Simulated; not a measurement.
A trial cell of La₂OF₂, before relaxation:

```
CELL_PARAMETERS angstrom
3.74000 0.00000 0.00000
-1.87000 3.23893 0.00000
0.00000 0.00000 15.95673
ATOMIC_POSITIONS crystal
La 0.00000 0.00000 0.60510
La 0.00000 0.00000 0.39490
La 0.00000 0.00000 0.10510
La 0.00000 0.00000 0.89490
O 0.66667 0.33333 0.75000
O 0.33333 0.66667 0.25000
F 0.66667 0.33333 0.00396
F 0.33333 0.66667 0.99604
F 0.33333 0.66667 0.50396
F 0.66667 0.33333 0.49604
```

Level of theory: DFT PBE, scalar-relativistic, plane waves, PAW. Cutoff 420 eV, Gaussian smearing, Γ-centred meshes. Cell and atoms relax first on a coarse mesh and then on a finer one. In between, the cell is made exact in the group found at 0.06 Å. In metals the finer mesh still leaves noise of several meV/atom or more. The steps can't lower the symmetry of their start. No spin polarisation.

A guess keeps its type if space group and coordination stay and the shape of the cell changes little (axis ratios within about 15 %, angles within 6°); the volume may change.

Task: Will the relaxed cell still be of the starting type?

Result: It doesn't keep its type. The symmetry stays P6_3/mmc (No. 194). The volume per atom grows by 2.0 %, from 19.3 to 19.7 Å³. The shortest distance goes from 2.16 Å (F–F) to 2.49 Å (La–F). The ratio c/a of the conventional cell changes by a factor of 1.10. Counting neighbours within 15 % of an atom's shortest distance, the start has F 3, La 6, O 6 and the end F 3, La 6, O 6. In detail, at the end La is surrounded by 3 F at 2.49 Å and 3 O at 2.62 Å; O is surrounded by 6 La at 2.62 Å; F has 3 La at 2.49 Å.

Space group P6_3/mmc (No. 194). a = 3.648 Å, b = 3.648 Å, c = 17.120 Å, α = 90.00°, β = 90.00°, γ = 120.00°
| atom | site | symmetry | x | y | z |
| --- | --- | --- | --- | --- | --- |
| La | 4e | 3m. | 0.0000 | 0.0000 | 0.6589 |
| O | 2c | -6m2 | 0.6667 | 0.3333 | 0.7500 |
| F | 4f | 3m. | 0.6667 | 0.3333 | 0.0815 |

The zero of energy is the elements' standard structures at the same level (F₂, O₂ as molecules); no fitted shifts are applied.

Task: At what energy does it end?

Result: −2.97 eV/atom.

The last run used a 12×12×4 mesh (in the run's order of axes) for its 10-atom cell and Gaussian smearing of 0.10 eV. Symmetry constrained the relaxation, so the result can be a saddle point. Another cell of La2OF2 relaxed alike, in P-3m1, lies 225 meV/atom lower, so this cell isn't the stable form at this level.

Wall time of the runs, where recorded: PBE single point (10 atoms), 21 s; PBE cell relaxation (3 runs, 5 to 10 atoms), 3.4 to 19 min each. They ran on one thread of Intel Xeon at 2.5 GHz (Skylake/Cascade Lake). Launch command: `dft run input.yaml --threads 1 --pin off --max-ram 2560MiB --backend cpu --events-out ev --progress --plain --runs-dir out`. This isn't a like-for-like benchmark. The hosts were shared with other jobs. The program was a development build.
